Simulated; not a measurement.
Elements on the sites of an ideal rock salt lattice, at a guessed lattice constant:

```
N Al Mo Hf W
1.0
     2.12390    2.12390    4.24780
    -2.12390   -2.12390    4.24780
     6.37170   -4.24780    2.12390
N Al Mo Hf W
10 3 2 3 2
Direct
  0.95000 0.75000 0.60000
  0.85000 0.25000 0.80000
  0.35000 0.75000 0.80000
  0.75000 0.75000 0.00000
  0.15000 0.75000 0.20000
  0.05000 0.25000 0.40000
  0.55000 0.75000 0.40000
  0.45000 0.25000 0.60000
  0.25000 0.25000 0.00000
  0.65000 0.25000 0.20000
  0.10000 0.50000 0.80000
  0.60000 0.00000 0.80000
  0.70000 0.50000 0.60000
  0.30000 0.50000 0.40000
  0.90000 0.50000 0.20000
  0.00000 0.00000 0.00000
  0.40000 0.00000 0.20000
  0.50000 0.50000 0.00000
  0.20000 0.00000 0.60000
  0.80000 0.00000 0.40000
```

Cell and atoms were relaxed without symmetry on coarser meshes and computed once more. Computed with DFT PBEsol, scalar-relativistic, plane waves, PAW.

Plane waves to 420 eV, a k mesh through Γ of 7×7×5 on the computed 20-atom cell and Gaussian smearing (0.10 eV); no spin polarisation.

The relaxation ran on 3×3×2 (shifted) and then 5×4×3 k points with a smearing of 0.1 eV, from sites shaken by 0.02 Å.

Q: What does the relaxation give?

A: A volume of 9.97 Å³/atom and no gap on the mesh. It lies 1.01 eV/atom below the elements' standard states (static lattices, no corrections for gases). The atoms leave their sites by 0.16 Å (root mean square) and 0.24 Å at most, and the cell stretches by up to 2.5 % at fixed volume.

```
N Al Mo Hf W
1.0
     2.15043    2.07234    4.32814
    -2.06185   -2.15052    4.32291
     6.53494   -4.43686    2.26787
N Al Mo Hf W
10 3 2 3 2
Direct
  0.94054 0.75278 0.60785
  0.86070 0.26072 0.78553
  0.36284 0.74393 0.78342
  0.76066 0.75347 0.97083
  0.13169 0.75140 0.22672
  0.00354 0.25241 0.41817
  0.55737 0.71266 0.41322
  0.45345 0.26114 0.62536
  0.27391 0.23982 0.96945
  0.65724 0.25221 0.20032
  0.09990 0.50559 0.79452
  0.61517 0.00047 0.79519
  0.70049 0.50178 0.60622
  0.30827 0.45962 0.41142
  0.92246 0.50037 0.18160
  0.00578 0.99417 0.99836
  0.39129 0.00072 0.20955
  0.48995 0.50087 0.00489
  0.22969 0.01957 0.58917
  0.75039 0.01711 0.41104
```

The final mesh leaves forces up to 0.10 eV/Å and stresses up to 0.2 GPa: the relaxation ran on a coarser mesh, so the cell's shape, its bonds and its energy belong partly to that mesh.

Spin-orbit coupling is left out, which matters for the bands of heavy elements. Spin polarisation was left out, and a magnetic state may lie lower.

Cost: 2 runs of about 17 core-minutes in all (earlier runs that led there not counted), on Intel Xeon Platinum 8259CL (Skylake/Cascade Lake) (shared hosts).